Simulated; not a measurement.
**ScIn3 (AuCu3 type): equation of state and elastic constants**

One table from this session's results is given with a row withheld; the runs are named, their logs left out.

Program: an electronic-structure code. Level of theory: DFT PBEsol, scalar-relativistic, plane waves, PAW. These are calculated values, not measurements.

1 further run of the same task is left out (it didn't finish).

### The starting structure

The structure is cubic, space group Pm-3m (No. 221). The conventional cell has a = 4.453 Å, b = 4.453 Å, c = 4.453 Å, α = 90.00°, β = 90.00°, γ = 90.00°. Around Sc (site symmetry m-3m) lie 12 In at 3.15 Å. Around In (site symmetry 4/mmm) lie 4 Sc at 3.15 Å and 8 In at 3.15 Å.

As a file:

```xyz
4
Lattice="4.4534 0.0000 0.0000 0.0000 4.4534 0.0000 0.0000 0.0000 4.4534" Properties=species:S:1:pos:R:3 pbc="T T T"
Sc    0.0000    0.0000    0.0000
In    0.0000    2.2267    2.2267
In    2.2267    2.2267    0.0000
In    2.2267    0.0000    2.2267
```

This cell comes from an earlier session at PBEsol: 22.080 Å³/atom at 0.00 GPa, on a 8×8×8 mesh.

Volume factors to run: 0.980, 1.020, 0.960, 1.040.

The first run:

Contents of input.yaml:

```yaml
crystal:
  lattice:
    - [4.4234735647, 0.0, 0.0]
    - [0.0, 4.4234735647, 0.0]
    - [0.0, 0.0, 4.4234735647]
  atoms:
    - { symbol: Sc, position: [0.0, 0.0, 0.0] }
    - { symbol: In, position: [0.0, 0.5, 0.5] }
    - { symbol: In, position: [0.5, 0.5, 0.0] }
    - { symbol: In, position: [0.5, 0.0, 0.5] }
basis:
  ecutwfc: 420
  ecutrho_ratio: 4
kpoints:
  mp_grid: { grid: [8, 8, 8] }
hamiltonian:
  xc: pbesol
scf:
  occupations: { method: gaussian, width: 0.05 }
output:
  forces: true
  stress: true
  eigenvalues: true
```

The run is started by

```sh
> dft run input.yaml --threads 4 --pin off --max-ram 4096MiB --backend cpu --events-out ev --progress --plain --runs-dir out
```

Steps of the session up to this table: Scaling the volume by 0.980; Scaling the volume by 1.020; Scaling the volume by 0.960; Scaling the volume by 1.040.

One table of the session follows, with a row left open; its other results are not shown here.

It belongs to the step «Energy and pressure against volume». 

| volume (Å³/atom) | energy (meV/atom) | pressure (GPa) |
| --- | --- | --- |
| 21.197 | 7.75 | 2.96 |
| 21.639 | 1.84 | 1.38 |
| 22.080 | 0.00 | 0.00 |
| 22.522 | ? | ? |
| 22.963 | 6.72 | -2.38 |

Estimate the missing values for volume (Å³/atom) = 22.522.

Worked estimate for «energy (meV/atom)». A straight line through the neighbours (22.080, 0.00) and (22.963, 6.72) gives 0.00 + (6.72 − 0.00) × (22.522 − 22.080) / (22.963 − 22.080) = 3.36; a parabola fitted to 3 rows on both sides gives 1.63.

As computed: energy (meV/atom): 1.71; pressure (GPa): -1.25. In «energy (meV/atom)» the line misses by +1.65 and the parabola by -0.08.

Wall-clock times with 4 atoms in the input, where recorded: PBEsol single point (5 runs), 3 to 14 s each; PBEsol elastic-constant run, 29 s. They ran on 4 threads (processor not recorded). The times give a sense of scale, and aren't a controlled comparison. The program was a development build.
